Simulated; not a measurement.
# Al₃BP₄ under compression: one row to predict

It was reached by relaxing an invented guess, and it needn't be the stable form of this composition.

These are results of an electronic-structure code, DFT PBE, scalar-relativistic, plane waves, PAW, not measurements. Cutoff 420 eV, Γ-centred 4×4×6 mesh (16-atom cell), Gaussian smearing of 0.02 eV, no spin polarisation.

```cif
data_structure
_symmetry_space_group_name_H-M 'P 1'
_symmetry_Int_Tables_number 1
_cell_length_a 7.4313
_cell_length_b 6.4330
_cell_length_c 6.1194
_cell_angle_alpha 90.000
_cell_angle_beta 90.000
_cell_angle_gamma 90.000
_cell_volume 292.54
loop_
_atom_site_label
_atom_site_type_symbol
_atom_site_fract_x
_atom_site_fract_y
_atom_site_fract_z
_atom_site_occupancy
Al1 Al 0.50000 0.84648 0.99766 1
Al2 Al 0.74751 0.67278 0.49896 1
Al3 Al 0.25249 0.67278 0.49896 1
Al4 Al 0.00000 0.15352 0.49766 1
Al5 Al 0.24751 0.32722 0.99896 1
Al6 Al 0.75249 0.32722 0.99896 1
B1 B 0.00000 0.82881 0.99839 1
B2 B 0.50000 0.17119 0.49839 1
P1 P 0.00000 0.82135 0.32782 1
P2 P 0.22102 0.68077 0.88772 1
P3 P 0.77898 0.68077 0.88772 1
P4 P 0.50000 0.87863 0.38775 1
P5 P 0.50000 0.17865 0.82782 1
P6 P 0.72102 0.31923 0.38772 1
P7 P 0.27898 0.31923 0.38772 1
P8 P 0.00000 0.12137 0.88775 1
```

The cell was set to several volumes, with shape and atoms relaxed at each where symmetry leaves them free. Pressure is positive in compression, and energies count from the lowest row.

```csv
row,V (Å³/atom),P (GPa),ΔE (meV/atom),gap on mesh (eV)
1,16.090,15.93,98.2,0.97
2,16.638,11.00,52.3,1.06
3,17.187,?,?,?
4,17.735,3.14,5.3,1.23
5,18.284,0.02,0.0,1.30
6,18.833,-2.65,4.6,1.37
7,19.381,-4.94,17.7,1.43
8,20.112,-7.49,46.3,1.50
```

Question: Find B = −V·ΔP/ΔV from rows 4 and 6 and from rows 1 and 2, and from the two its slope B′ and its value B0 at zero pressure.

Answer: Rows 4 and 6 give −(17.735 + 18.833)/2 × (-2.65 − (3.14))/(18.833 − 17.735) = 96.4 GPa at a mean pressure of 0.25 GPa. Rows 1 and 2 give −(16.090 + 16.638)/2 × (11.00 − (15.93))/(16.638 − 16.090) = 147.2 GPa at a mean pressure of 13.46 GPa. So B′ = (147.2 − 96.4)/(13.46 − (0.25)) = 3.85 and B0 = 96.4 − 3.85 × (0.25) = 95.4 GPa. A third-order Birch–Murnaghan fit to all the energies gives B0 = 95.8 GPa and B′ = 4.1.

Question: Estimate the pressure and energy of row 3.

Answer: From row 5, V0 = 18.284 × (1 + (0.02)/95.4) = 18.288 Å³/atom. Murnaghan's form P = (B0/B′)·[(V0/V)^B′ − 1] gives (95.4/3.85) × [(18.288/17.187)^3.85 − 1] = 6.69 GPa; the computed pressure is 6.77 GPa, so the estimate is off by -0.08 GPa. The work of compression from row 4, with the mean of the two pressures, gives ΔE = 5.3 + (6.69 + 3.14)/2 × (17.735 − 17.187)/160.2 × 1000 = 22.1 meV/atom (1 eV/Å³ = 160.2 GPa); the computed value is 22.1 meV/atom.

Question: Fit the gap against pressure through the other rows and estimate it at the computed pressure of row 3.

Answer: Over the 7 rows the mean pressure is 2.1443 GPa and the mean gap is 1.266 eV. The sums of products of deviations are S_xx = 440 and S_xy = -9.928, so the slope is -9.928/440 = -0.02256 (r = -1.00, rms misfit 0.01 eV). At 6.77 GPa the line gives 1.266 + (-0.02256) × (6.77 − 2.1443) = 1.16 eV. The computed value is 1.15 eV, so the line is off by +0.01 eV, less than the largest miss among the fitted rows (0.02 eV).

Kohn–Sham gaps at this level usually fall short of measured ones. All volumes keep the k mesh of the relaxed cell. A later test with randomly moved atoms came back to the same energy, though modes that don't fit the test's cell weren't probed.

Wall-clock times with 16 atoms in the input, where recorded: PBE cell relaxation (2 runs), 47 to 83 s each; PBE fixed-volume relaxation (7 runs), 92 s to 1.9 min each. They ran on one thread of Intel Xeon 6975P-C (Granite Rapids). Launch command: `dft run input.yaml --threads 1 --pin off --max-ram 2560MiB --backend cpu --events-out ev --progress --plain --runs-dir out`. The times give a sense of scale, and aren't a controlled comparison. The hosts were shared, and the program was a development build.
